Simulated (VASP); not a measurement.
Set up this calculation in VASP 6.6.1, as the native input.

- Task: relaxation of cell and atoms
- Functional: PBE
- Potentials or basis: VASP PAW PBE potentials, release 64 (Rb_sv, Cl)
- Cutoff: 600 eV
- k mesh: 6 × 6 × 6
- Occupations: fermi-dirac, width 0.02 eV
- Spin: no spin polarisation
- Dipole correction: no
- Further INCAR settings: ALGO = Normal; EDIFF = 1e-06; IBRION = 2; EDIFFG = -0.005; NSW = 80; ISIF = 3

The structure of RbCl lies in POSCAR:

```
RbCl
1.0
    3.9267000542      0.0000000000      0.0000000000
    0.0000000000      3.9267000542      0.0000000000
    0.0000000000      0.0000000000      3.9267000542
Rb Cl
1 1
Direct
    0.0000000000      0.0000000000      0.0000000000
    0.5000000000      0.5000000000      0.5000000000
```

The cell was built by a generator and needn't be a form met in nature.

One way to write it, as run:

INCAR

```
SYSTEM = RbCl
PREC = Accurate
ENCUT = 600
EDIFF = 1E-6
ISMEAR = -1
SIGMA = 0.02
LREAL = .FALSE.
LASPH = .TRUE.
NELM = 100
ALGO = Normal
ISIF = 3
LWAVE = .FALSE.
LCHARG = .FALSE.
GGA = PE
IBRION = 2
NSW = 80
EDIFFG = -0.005
```

KPOINTS

```
regular mesh
0
G
  6 6 6
  0 0 0
```

Potentials or basis: VASP PAW PBE potentials, release 64 (Rb_sv, Cl).

Launch:

```console
$ cat potpaw_PBE.64/Rb_sv/POTCAR potpaw_PBE.64/Cl/POTCAR > POTCAR
$ mpirun -np 1 vasp_std > vasp.out
```

It gave:

| Item | Value |
| --- | --- |
| Relaxed volume | 32.13 Å³/atom |
| Relaxed cell | a = 4.006 Å, b = 4.006 Å, c = 4.006 Å, α = 90.00°, β = 90.00°, γ = 90.00° |
| Space group after relaxing (to 0.05 Å) | Pm-3m (No. 221) |
| Energy gained by relaxing | 6.0 meV/atom |
| Ionic steps | 4 |
| Pressure after relaxing | 0.0 GPa |
| Band gap on the k mesh | 4.74 eV, indirect (least direct gap 4.84 eV) |

Wall time 37 s on 1 thread of Intel(R) Xeon(R) Platinum 8488C (Sapphire Rapids) (shared host), peak memory 0.19 GiB.
